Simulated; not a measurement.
Method: DFT PBE, scalar-relativistic, plane waves, PAW. All cells share a 420 eV cutoff and Γ-centred k meshes spaced about 0.3 Å⁻¹ or finer (0.25 for metals, 2π included). No spin polarisation.

Relaxed structures of Si5Ge2, with energies over the first row. Coordination counts Si atoms around Ge (those within 1.25 times the shortest such distance or 1.15 times the sum of covalent radii; a plus sign parts nearer from farther groups).

```
#  form                 sites  V (Å³/atom)  coordination  ΔE (meV/atom)
1  P4mm  Si 2c, 2c, 1a; Ge 2c         17.6          Ge 3              0
2  C2/m      Si 2a, 8j; Ge 4i         17.2        Ge 1+6              8
```

A further structure, relaxed alike:

```
CELL_PARAMETERS angstrom
3.28914 1.89899 4.36010
-3.28914 1.89899 4.36010
0.00000 -3.79797 4.36010
ATOMIC_POSITIONS crystal
Si 0.11433 0.11433 0.11433
Si 0.88567 0.88567 0.88567
Si 0.71964 0.00000 0.28036
Si 0.28036 0.71964 0.00000
Si 0.00000 0.28036 0.71964
Ge 0.69972 0.69972 0.69972
Ge 0.30028 0.30028 0.30028
```

Problem. Place it among the others.

Solution. It is the lowest, 191 meV/atom below row 1, with space group R32 (No. 155) and 23.3 Å³/atom. Counting Si atoms around Ge, this cell has Ge 4 and row 1 has Ge 3. Around Si on a site of symmetry 3 lie 3 Si at 2.37 Å, 1 Ge at 2.43 Å and 1 Si at 2.99 Å; Si on a site of symmetry 2 is surrounded by 2 Si at 2.37 Å and 2 Ge at 2.43 Å; around Ge lie 4 Si at 2.43 Å.

Even the lowest cell shown lies +0.19 eV/atom against the elements' standard structures at this level. The k mesh leaves some 4 meV/atom of noise in the energy of each metallic cell. With atoms moved at random, the further cell came back. Row 1 and row 2 had no clear such test and can be saddle points. Some candidate types were left out of the draw beforehand, so a known form may be missing.

Wall-clock times, where recorded: PBE cell relaxation (3 runs, 7 atoms), 1.9 to 7.1 min each on one thread; PBE phonon run, 6.5 min on 3 threads. They ran on Intel Xeon at 2.5 GHz (Skylake/Cascade Lake). Launch command of the longest: `dft run input.yaml --threads 1 --pin off --max-ram 2560MiB --backend cpu --events-out ev --progress --plain --runs-dir out`. Each time covers all that its run computed. The hosts were shared with other jobs. The program was a development build.
